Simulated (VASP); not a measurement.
# Si49H20 in VASP: notebook, part 2 of 2

VASP 6.6.1. Earlier steps stand in the parts before.

### 3 Single point, PBE+D3(BJ)

INCAR reads:

```
SYSTEM = Si49H20
PREC     = Accurate       ! precision mode
ENCUT    = 520            ! plane-wave cutoff, eV
EDIFF    = 1E-6           ! SCF threshold, eV
ISMEAR   = 0              ! smearing method
SIGMA    = 0.05           ! smearing width, eV
LREAL    = Auto         
LASPH    = .True.         ! aspherical terms in the spheres
NELM     = 60             ! most SCF steps
ALGO     = Fast           ! electronic algorithm
ISIF     = 2              ! what is computed and relaxed
LWAVE    = .False.        ! write WAVECAR
LCHARG   = .False.        ! write CHGCAR
GGA      = PE             ! functional
IVDW     = 12             ! dispersion correction
NBANDS   = 148            ! bands
ISYM     = 0            
LUSENCCL = .False.
```

KPOINTS reads:

```
regular mesh
0
Gamma
  1 1 1
  0 0 0
```

POSCAR is that of step 2.

Potentials or basis: VASP PAW PBE potentials, release 64 (Si, H).

The run is started by

```sh
cat potpaw_PBE.64/Si/POTCAR potpaw_PBE.64/H/POTCAR > POTCAR
mpirun -np 1 vasp_gam > vasp.out
```

It took 2.4 min on 1 × NVIDIA H100 80GB with 1 thread of AMD EPYC 7R13 (Zen 3), shared host; peak memory 2.3 GiB.

Results (log left out):

| Item | Value |
| --- | --- |
| Free energy | -333.3416 eV |
| Largest force | 0.358 eV/Å |
| Band gap on the k mesh | 0.50 eV, direct |
| Dispersion energy per atom | -0.186 eV |

Forces in eV/Å, atoms in the order of the input:
```
Si   0.012  0.000 -0.008
Si   0.016  0.002 -0.008
Si   0.006  0.000  0.021
Si   0.016 -0.003 -0.007
Si  -0.024  0.005  0.003
Si   0.012  0.000  0.016
Si  -0.024 -0.005  0.002
Si   0.011  0.000  0.002
Si   0.012 -0.003 -0.005
Si  -0.005  0.005 -0.013
Si  -0.005 -0.005 -0.013
Si  -0.003  0.015 -0.007
Si   0.005 -0.002  0.008
Si   0.005  0.002  0.008
Si   0.012  0.003 -0.005
Si  -0.003 -0.014 -0.007
Si   0.012 -0.001 -0.007
Si  -0.004 -0.006 -0.006
Si  -0.004  0.006 -0.006
Si   0.003  0.000 -0.004
Si  -0.006  0.006 -0.007
Si  -0.006 -0.005 -0.007
Si   0.012  0.001 -0.006
Si   0.003  0.000 -0.004
Si   0.010  0.000  0.001
Si  -0.006  0.005  0.001
Si  -0.006  0.000 -0.002
Si  -0.006 -0.005  0.001
Si  -0.005 -0.014  0.002
Si   0.006  0.000 -0.013
Si  -0.005  0.015  0.001
Si  -0.005  0.000 -0.006
Si   0.006  0.000  0.000
Si   0.011 -0.006 -0.003
Si   0.018  0.000  0.008
Si   0.011  0.006 -0.003
Si   0.008  0.004 -0.003
Si   0.007  0.000  0.002
Si   0.008 -0.004 -0.003
Si   0.007  0.000  0.001
Si   0.260  0.025 -0.035
Si  -0.347 -0.019 -0.084
Si  -0.348  0.020 -0.085
Si  -0.323 -0.002 -0.055
Si   0.295  0.000 -0.090
Si   0.295  0.001 -0.090
Si   0.259 -0.024 -0.034
Si  -0.324  0.002 -0.056
Si   0.021 -0.003 -0.007
H   -0.275 -0.023  0.003
H    0.258  0.023  0.080
H   -0.252  0.028  0.096
H    0.286 -0.025 -0.019
H   -0.252 -0.027  0.096
H    0.286  0.025 -0.019
H   -0.252  0.025  0.093
H    0.292 -0.030 -0.008
H   -0.289  0.008 -0.008
H    0.261 -0.016  0.076
H   -0.289 -0.008 -0.008
H    0.261  0.016  0.076
H   -0.275  0.023  0.003
H    0.258 -0.023  0.079
H   -0.252 -0.025  0.093
H    0.292  0.030 -0.008
H    0.007 -0.004 -0.001
H    0.017 -0.004  0.004
H    0.012  0.007 -0.005
H    0.004  0.000 -0.012
```

Levels at points of the mesh, in eV from the valence-band top:
```csv
k point,band 105,band 106,band 107,band 108,band 109,band 110,band 111,band 112
"(0.00, 0.00, 0.00)",-0.37,-0.28,-0.14,0.00,0.50,1.12,1.20,1.27
```

### 4 Single point, PBE+D3(BJ)

Edit INCAR of step 3 so:

```diff
@@ -2,3 +2,3 @@
 PREC     = Accurate       ! precision mode
-ENCUT    = 520            ! plane-wave cutoff, eV
+ENCUT    = 250            ! plane-wave cutoff, eV
 EDIFF    = 1E-6           ! SCF threshold, eV
```

KPOINTS is that of step 3.

POSCAR is that of step 3.

The run is started by

```sh
cat potpaw_PBE.64/Si/POTCAR potpaw_PBE.64/H/POTCAR > POTCAR
mpirun -np 1 vasp_gam > vasp.out
```

Run time: 81 s. Hardware: 1 × NVIDIA H100 80GB with 1 thread of AMD EPYC 7R13 (Zen 3), shared host; peak memory 1.6 GiB.

It converged, with:

- Free energy: -332.2919 eV
- Largest force: 0.347 eV/Å
- Band gap on the k mesh: 0.50 eV, direct
- Dispersion energy per atom: -0.186 eV

Forces in eV/Å, atoms in the order of the input:
```
Si   0.016  0.000  0.007
Si   0.011  0.004  0.009
Si   0.039  0.000 -0.059
Si   0.011 -0.004  0.010
Si  -0.012  0.004  0.025
Si   0.011  0.000  0.019
Si  -0.013 -0.004  0.024
Si   0.001  0.000  0.023
Si   0.021  0.000 -0.001
Si  -0.014  0.006 -0.008
Si  -0.014 -0.006 -0.008
Si  -0.011  0.019 -0.002
Si   0.010 -0.004  0.011
Si   0.010  0.004  0.011
Si   0.021  0.000  0.000
Si  -0.011 -0.019 -0.002
Si   0.012 -0.001 -0.004
Si  -0.004 -0.004 -0.011
Si  -0.004  0.004 -0.010
Si   0.004 -0.001 -0.014
Si  -0.005  0.005 -0.003
Si  -0.005 -0.005 -0.003
Si   0.012  0.001 -0.004
Si   0.004  0.000 -0.014
Si   0.010  0.000  0.001
Si  -0.006  0.004  0.000
Si  -0.006  0.000 -0.003
Si  -0.006 -0.004  0.000
Si  -0.006 -0.012  0.002
Si   0.005  0.000 -0.012
Si  -0.006  0.013  0.002
Si  -0.007  0.000 -0.008
Si   0.008  0.000  0.003
Si   0.010 -0.005 -0.003
Si   0.012  0.000  0.011
Si   0.010  0.005 -0.003
Si   0.010  0.004 -0.001
Si   0.009  0.000  0.000
Si   0.010 -0.004 -0.001
Si   0.002  0.000  0.003
Si   0.259  0.025  0.079
Si  -0.345 -0.019  0.029
Si  -0.346  0.020  0.028
Si  -0.321 -0.002  0.058
Si   0.294 -0.001  0.023
Si   0.293  0.001  0.023
Si   0.258 -0.024  0.079
Si  -0.322  0.002  0.057
Si  -0.008 -0.001 -0.090
H   -0.185 -0.023 -0.064
H    0.169  0.023  0.012
H   -0.164  0.028  0.029
H    0.196 -0.026 -0.087
H   -0.164 -0.027  0.029
H    0.196  0.026 -0.087
H   -0.163  0.025  0.026
H    0.203 -0.030 -0.076
H   -0.199  0.008 -0.076
H    0.173 -0.016  0.009
H   -0.199 -0.008 -0.076
H    0.173  0.016  0.009
H   -0.185  0.023 -0.064
H    0.169 -0.023  0.012
H   -0.163 -0.025  0.026
H    0.203  0.030 -0.076
H    0.058  0.084  0.020
H   -0.062 -0.013  0.070
H    0.076 -0.075  0.010
H   -0.034  0.000  0.083
```

Levels at points of the mesh, in eV from the valence-band top:
| k point | band 106 | band 107 | band 108 | band 109 | band 110 | band 111 |
| --- | --- | --- | --- | --- | --- | --- |
| (0.00, 0.00, 0.00) | -0.28 | -0.14 | 0.00 | 0.50 | 1.13 | 1.21 |

### 5 Single point, PBE+D3(BJ)

Edit INCAR of step 4 so:

```diff
@@ -2,3 +2,3 @@
 PREC     = Accurate       ! precision mode
-ENCUT    = 250            ! plane-wave cutoff, eV
+ENCUT    = 400            ! plane-wave cutoff, eV
 EDIFF    = 1E-6           ! SCF threshold, eV
```

KPOINTS reads:

```
regular mesh
0
Gamma
  2 2 1
  0 0 0
```

POSCAR is that of step 4.

The run is started by

```sh
cat potpaw_PBE.64/Si/POTCAR potpaw_PBE.64/H/POTCAR > POTCAR
mpirun -np 1 vasp_std > vasp.out
```

Run time: 2.9 min. Hardware: 1 × NVIDIA H100 80GB with 1 thread of AMD EPYC 7R13 (Zen 3), shared host; peak memory 2.3 GiB.

The run converged. Its results:

| Quantity | Value |
| --- | --- |
| Free energy | -334.8638 eV |
| Largest force | 0.346 eV/Å |
| Band gap on the k mesh | 0.48 eV, indirect (least direct gap 0.50 eV) |
| Dispersion energy per atom | -0.186 eV |

Forces in eV/Å, atoms in the order of the input:
```
Si   0.061 -0.001  0.004
Si   0.002 -0.011  0.034
Si   0.075  0.000  0.025
Si   0.002  0.010  0.033
Si   0.008  0.019  0.119
Si   0.010  0.000  0.092
Si   0.008 -0.019  0.119
Si  -0.027  0.000  0.133
Si   0.033 -0.015  0.053
Si  -0.030  0.033 -0.003
Si  -0.030 -0.032 -0.003
Si  -0.025  0.061  0.017
Si  -0.027 -0.012  0.022
Si  -0.028  0.014  0.022
Si   0.033  0.015  0.054
Si  -0.024 -0.060  0.017
Si   0.023  0.002 -0.077
Si  -0.005 -0.024 -0.012
Si  -0.005  0.023 -0.011
Si   0.020  0.043 -0.005
Si   0.013 -0.025 -0.102
Si   0.012  0.026 -0.103
Si   0.023 -0.003 -0.077
Si   0.020 -0.042 -0.003
Si   0.014  0.000 -0.038
Si   0.019  0.041 -0.069
Si  -0.108  0.001 -0.092
Si   0.019 -0.040 -0.069
Si  -0.016  0.026 -0.036
Si   0.017  0.000 -0.051
Si  -0.015 -0.027 -0.037
Si  -0.073 -0.001 -0.092
Si   0.027  0.000  0.058
Si  -0.021 -0.025  0.050
Si   0.019  0.000  0.036
Si  -0.020  0.026  0.050
Si   0.028  0.004  0.016
Si   0.046  0.000  0.065
Si   0.028 -0.004  0.016
Si   0.006  0.000  0.018
Si   0.239  0.042 -0.055
Si  -0.331  0.010 -0.099
Si  -0.332 -0.010 -0.099
Si  -0.324  0.015 -0.066
Si   0.286 -0.027 -0.104
Si   0.286  0.027 -0.103
Si   0.238 -0.041 -0.055
Si  -0.325 -0.014 -0.067
Si   0.051 -0.004  0.001
H   -0.255 -0.025 -0.002
H    0.243  0.021  0.070
H   -0.237  0.024  0.087
H    0.269 -0.033 -0.033
H   -0.237 -0.024  0.087
H    0.269  0.033 -0.033
H   -0.237  0.024  0.084
H    0.269 -0.032 -0.024
H   -0.265  0.011 -0.020
H    0.245 -0.014  0.072
H   -0.265 -0.011 -0.020
H    0.245  0.014  0.072
H   -0.255  0.025 -0.002
H    0.243 -0.021  0.070
H   -0.237 -0.024  0.084
H    0.269  0.033 -0.024
H    0.006 -0.002  0.008
H    0.007 -0.004  0.006
H    0.009  0.005  0.006
H    0.012  0.000 -0.015
```

Levels at points of the mesh, in eV from the valence-band top:
| k point | band 104 | band 105 | band 106 | band 107 | band 108 | band 109 | band 110 | band 111 | band 112 | band 113 |
| --- | --- | --- | --- | --- | --- | --- | --- | --- | --- | --- |
| (0.00, 0.00, 0.00) | -0.51 | -0.39 | -0.31 | -0.16 | -0.03 | 0.48 | 1.11 | 1.18 | 1.25 | 1.26 |
| (0.50, 0.00, 0.00) | -0.78 | -0.73 | -0.41 | -0.07 | 0.00 | 0.87 | 0.98 | 1.17 | 1.83 | 1.89 |
| (0.00, 0.50, 0.00) | -0.78 | -0.73 | -0.41 | -0.06 | 0.00 | 0.87 | 0.98 | 1.17 | 1.83 | 1.89 |
| (0.50, 0.50, 0.00) | -0.34 | -0.33 | -0.22 | -0.11 | -0.08 | 0.56 | 0.99 | 1.07 | 1.71 | 1.83 |

### 6 Summary

| level | k mesh | cutoff (eV) | gap on the mesh (eV) | largest force (eV/Å) |
| --- | --- | --- | --- | --- |
| PBE+D3 | 1 × 1 × 1 | 400 | 0.50 | 0.38 |
| PBE+D3(BJ) | 1 × 1 × 1 | 520 | 0.50 | 0.36 |
| PBE+D3(BJ) | 1 × 1 × 1 | 250 | 0.50 | 0.35 |
| PBE+D3(BJ) | 2 × 2 × 1 | 400 | 0.48 | 0.35 |

Alike in all rows: task single point; potentials or basis VASP PAW PBE potentials, release 64 (Si, H); no spin polarisation; cell as given; smearing gaussian 0.05 eV.

On the cell as given the gap runs from 0.48 eV (PBE+D3(BJ)) to 0.50 eV (PBE+D3(BJ)); the meshes differ, which moves gaps too.

Absolute energies hang on the potentials; compare differences alone.
